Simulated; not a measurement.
What does this script print? It uses the program's Python interface.

`la3hf_prototypes.py`
```python
from dataclasses import dataclass
import csv
import warnings

import dft as az
import numpy as np
import spglib


@dataclass
class Settings:
    cutoff: int = 460
    k_spacing: float = 0.27
    filling: str = "cold"
    smearing_width: float = 0.1


cfg = Settings()


def fe3al(A, B, a):
    return (
        az.Lattice.fcc(a)
        .space_group(225)
        .atom(A, (0, 0, 0))
        .atom(B, (0.5, 0.5, 0.5))
        .atom(B, (0.25, 0.25, 0.25))
        .primitive()
    )


def cu3au(first, second, a):
    return (
        az.Lattice.cubic(a)
        .space_group(221)
        .atom(first, (0, 0, 0))
        .atom(second, (0, 0.5, 0.5))
    )


def reo3(a_site, b_site, a):
    return (
        az.Lattice.cubic(a)
        .space_group(221)
        .atom(a_site, (0, 0, 0))
        .atom(b_site, (0.5, 0, 0))
    )


def solve(name, crystal):
    calc = (
        crystal.calculation()
        .basis(cfg.cutoff)
        .kpoints(spacing=cfg.k_spacing)
        .occupations(cfg.filling, width=cfg.smearing_width)
        .stress()
        .band_table()
    )
    calc = calc.relax(force_tolerance=0.01, max_steps=60, cell=True)
    return calc.run(threads=1, pin="off")


def pressure_gpa(outcome):
    return float(np.trace(outcome.report["stress_gpa"]) / 3)


def space_group(outcome):
    sites = outcome.report["lattice"]["sites"]
    kinds = sorted({site["symbol"] for site in sites})
    cell = (outcome.lattice.cell_ang, [site["position_frac"] for site in sites], [kinds.index(site["symbol"]) for site in sites])
    return spglib.get_spacegroup(cell, symprec=0.01)


def main() -> None:
    warnings.simplefilter("ignore", az.DeckWarning)

    phases = {}
    phases["Fe3Al"] = fe3al("Hf", "La", 8.01)
    phases["Cu3Au"] = cu3au("Hf", "La", 5.05)
    phases["ReO3"] = reo3("Hf", "La", 5.51)

    done = {name: solve(name, crystal) for name, crystal in phases.items()}

    energy = {name: o.report["energy_sigma0_ev"] / len(o.lattice.sites) for name, o in done.items()}
    lowest = min(energy.values())
    rows = [(name, len(o.lattice.sites), 1000 * (energy[name] - lowest), pressure_gpa(o), space_group(o)) for name, o in done.items()]
    rows.sort(key=lambda row: row[2])
    with open("prototypes.csv", "w", newline="") as handle:
        writer = csv.writer(handle)
        writer.writerow(["phase", "atoms", "dE (meV/atom)", "P (GPa)", "space group"])
        writer.writerows([round(v, 4) if isinstance(v, float) else v for v in row] for row in rows)
    print(open("prototypes.csv").read())


if __name__ == "__main__":
    main()
```

Running `python la3hf_prototypes.py` prints:
```text
phase,atoms,dE (meV/atom),P (GPa),space group
Cu3Au,4,0.0,0.0081,Pm-3m (221)
Fe3Al,4,109.013,-0.0039,Fm-3m (225)
ReO3,4,693.4323,0.0308,Pm-3m (221)
```

The run is spin-unpolarised. For the metals among these phases the mesh is modest: differences between phases can be off by up to 40 meV an atom. Pressure is positive in compression. Spin-orbit coupling, which matters for elements this heavy, is left out. No functional is typed, so the default, PBE, holds. The cells are built on prototypes, so most aren't the phase found in nature. Rows bear the name of their start, and a relaxation keeps or raises the symmetry. Differences under about 40 meV an atom lie within the error of mesh and functional. Run time: 66 s on 1 thread of Arm Neoverse V2, with other jobs on the host, peak memory 0.6 GiB.

(Lines on the test bed's own set-up are left out of the output.)
